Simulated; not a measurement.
Two states of ScCoF6

```
Co Sc F
1.0
     5.45939   -0.00222    0.00164
    -2.73162    4.72817   -0.00901
    -2.72894    1.56873    4.65984
Co Sc F
1 1 6
Direct
  0.94959 0.00008 0.01283
  0.49229 0.52321 0.47938
  0.21394 0.29868 0.23395
  0.73553 0.66561 0.22314
  0.34979 0.85555 0.21103
  0.85158 0.72425 0.77664
  0.25229 0.31166 0.78534
  0.57938 0.13448 0.71369
```

Level: PBE; 420 eV; 4×4×4 (shifted by 0.5, 0.5, 0 steps) mesh; fermi-dirac occupations (width 0.1 eV); the program, fixed geometry.

State A: Co1 up (collinear spin). State B: no moments (no spin polarisation).

Compare the two self-consistent states.

State A is lower by 149.5 meV an atom at zero smearing; in free energy at this smearing B lies +145.9 meV an atom from A.

```json
{"state": "A", "free energy (meV/atom)": "0.0", "largest moment in a small sphere (μB)": "2.85", "net moment (μB/cell)": "4.00", "gap on mesh (eV)": "0.26", "pressure (GPa)": "-2.2", "largest force (eV/Å)": "3.34"}
{"state": "B", "free energy (meV/atom)": "145.9", "largest moment in a small sphere (μB)": "0.00", "net moment (μB/cell)": "0.00", "gap on mesh (eV)": "0.38", "pressure (GPa)": "-5.1", "largest force (eV/Å)": "4.19"}
```

Origin: a cell with some sites substituted, so it need not be a known compound. Caveats: semilocal functionals often miss the gap of such magnets; the k mesh is coarse if the cell is a metal; atoms or cell far from equilibrium; the gap is not wide against the smearing; an odd or shifted mesh can miss the band edges, so this level's true gap may be smaller.

Timing: of two timed runs behind this (inputs of 8 atoms), the shorter needed 24 s of wall time and the longer 2.2 min, on one thread (processor not recorded). The program was a development build.
